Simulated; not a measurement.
**MgIr₄C₃: start and end of a relaxation**

A trial structure of MgIr₄C₃ was built thus: random cell by space group and Wyckoff sites (I4/mmm, No. 139). The dimensions are guesses.

start.xyz

```xyz
8
Lattice="-2.8962 2.8962 4.0074 2.8962 -2.8962 4.0074 2.8962 2.8962 -4.0074" Properties=species:S:1:pos:R:3 pbc="T T T"
Mg    0.0000    0.0000    4.0074
Ir    4.1522    0.0000    0.0000
Ir    1.6401    0.0000    0.0000
Ir    0.0000    4.1522    0.0000
Ir    0.0000    1.6401    0.0000
C     0.0000    2.8962    2.0037
C     2.8962    0.0000    2.0037
C     0.0000    0.0000    0.0000
```

Level of theory: DFT PBE, scalar-relativistic, plane waves, PAW. Cutoff 420 eV, Gaussian smearing, Γ-centred meshes. Cell and atoms relax first on a coarse mesh, the cell is then made exact in the group found at 0.06 to 0.08 Å, and last on a converged mesh; the steps can't lower the symmetry of their start. No spin polarisation.

end.xyz

```xyz
8
Lattice="-3.2758 3.2758 2.9987 3.2758 -3.2758 2.9987 3.2758 3.2758 -2.9987" Properties=species:S:1:pos:R:3 pbc="T T T"
Mg    0.0000    0.0000    2.9987
Ir    4.5660    0.0000    0.0000
Ir    1.9856    0.0000    0.0000
Ir    0.0000    4.5660    0.0000
Ir    0.0000    1.9856    0.0000
C     0.0000    3.2758    1.4993
C     3.2758    0.0000    1.4993
C     0.0000    0.0000    0.0000
```

The symmetry stays I4/mmm (No. 139). The volume per atom shrinks by 4.3 %, from 16.8 to 16.1 Å³. The shortest distance goes from 1.64 Å (Ir–C) to 1.98 Å (Ir–C). The ratio c/a of the conventional cell changes by a factor of 0.66.

| Quantity | Value |
| --- | --- |
| Volume per atom | 16.09 Å³ |
| Density | 10.70 g/cm³ |
| Energy over the elements | +0.63 eV/atom |
| Gap on the 8×8×8 mesh of the 8-atom cell | 0 eV (a metal) |

Energies over the elements count from the elements' standard structures at the same level, with no fitted energy shifts. It can't be a ground state, since the elements alone are lower.

The last run used Gaussian smearing of 0.10 eV. These runs have no spin–orbit coupling, which can matter for Ir. The reference form of C is held partly by dispersion forces, which this level lacks. A structure relaxed within its symmetry needn't be a true minimum. Another cell of the same search, in P4mm, lies 70 meV/atom lower, so this cell isn't the stable form at this level.

Wall times with 8 atoms in the input, where recorded: PBE single point, 13 s; PBE cell relaxation (3 runs), 48 s to 1.9 min each. They ran on one thread of Intel Xeon Platinum 8488C (Sapphire Rapids). Launch command: `dft run input.yaml --threads 1 --pin off --max-ram 2560MiB --backend cpu --events-out ev --progress --plain --runs-dir out`. This isn't a like-for-like benchmark. The hosts were shared with other jobs. The program was a development build.
